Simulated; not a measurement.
# Si started in the widest void in β-Si3N4, 43 atoms, charge +4 (first site at 0.068, 0.075, 0.448 in fractions of the cell)

All numbers come from an electronic-structure code (PAW, plane waves, no spin–orbit coupling) at the single k point (¼, ¼, ¼) without its symmetry partners. The atoms were relaxed with PBEsol in a fixed cell; other functionals are single points on those atoms unless said otherwise. The valence top and gap of the host come from its small cell on a dense mesh, with the band extrema sought between the mesh points, lined up by the mean potential, PBEsol gap 4.19 eV, HSE06 gap 5.76 eV. The charge correction uses an assumed dielectric constant of 8.

Relaxed structure:

```
CELL_PARAMETERS angstrom
7.62472 0.00000 0.00000
-3.81236 6.60320 0.00000
0.00000 0.00000 8.73130
ATOMIC_POSITIONS crystal
Si 0.17208 0.77017 0.07839
Si 0.17048 0.76795 0.40709
Si 0.17863 0.78119 0.75306
Si 0.23432 0.40769 0.07938
Si 0.25078 0.41945 0.40743
Si 0.23134 0.40719 0.75613
Si 0.58589 0.82044 0.08036
Si 0.58789 0.82660 0.41392
Si 0.58354 0.82295 0.75277
Si 0.82453 0.21855 0.24478
Si 0.83217 0.22687 0.58913
Si 0.82554 0.22836 0.91941
Si 0.76384 0.59147 0.24515
Si 0.76191 0.60395 0.58401
Si 0.76494 0.59497 0.91592
Si 0.41803 0.18333 0.24161
Si 0.44338 0.18479 0.59096
Si 0.41574 0.18052 0.91956
Si 0.07785 0.04649 0.50174
N 0.32594 0.66435 0.08108
N 0.32409 0.66753 0.42392
N 0.32181 0.66362 0.73931
N 0.67736 0.33272 0.25855
N 0.69588 0.35121 0.57510
N 0.67432 0.33751 0.91633
N 0.33299 0.03232 0.08338
N 0.30627 0.04043 0.41830
N 0.35010 0.03863 0.74989
N 0.97278 0.29149 0.08486
N 0.98158 0.24382 0.42015
N 0.97226 0.29202 0.75139
N 0.69378 0.66674 0.08235
N 0.69488 0.67282 0.41401
N 0.68091 0.65961 0.74860
N 0.65350 0.96348 0.24891
N 0.66676 0.96789 0.58267
N 0.66317 0.96730 0.91594
N 0.02627 0.70334 0.24767
N 0.03145 0.77091 0.57680
N 0.02779 0.71091 0.91138
N 0.31831 0.34327 0.24641
N 0.28109 0.29732 0.58132
N 0.30663 0.33266 0.91506
```

Chemical potentials μ are those of reference phases of the elements at zero temperature by the same functional (the usual solids, diamond for C, grey Sn, and the molecules H2, N2, O2, F2, Cl2, Br2 and S8).

| functional | E(defect) − E(host) − Σ nμ + q·E_VBM (eV) | monopole (eV) | alignment (eV) | formation energy at E_F = VBM (eV) | moment (μB) | wall time, shared host |
| --- | --- | --- | --- | --- | --- | --- |
| PBEsol | -0.93 | 5.34 | 1.65 | 6.06 | 0 (no spin) | 34 s on 7 threads of Neoverse-V2 (relaxation) |

Task: Estimate the formation energy and moment that HSE06 gives on these atoms.

Result: 3.90 eV at E_F = VBM (-3.37 eV before the monopole term 5.34 eV and the alignment 1.93 eV), moment 0 (no spin).

HSE06 one-electron levels near the gap (the ten most localised at most), from the host's valence top, not corrected for the charge's images:

| level (eV) | spin | filling | atoms sharing it | element of the atom with most weight |
| --- | --- | --- | --- | --- |
| -0.21 | both | 2.00 | 15.9 | spread |
| 1.58 | both | 0.00 | 4.8 | Si |
| 3.62 | both | 0.00 | 4.3 | Si |
| 5.62 | both | 0.00 | 17.7 | spread |
| 5.69 | both | 0.00 | 16.9 | spread |
| 6.02 | both | 0.00 | 24.9 | spread |

All elements are taken at their own reference at once; growth conditions shift these energies, within the limits that competing phases set.

One k point and a cell of this size can leave errors of several tenths of an eV in such numbers.
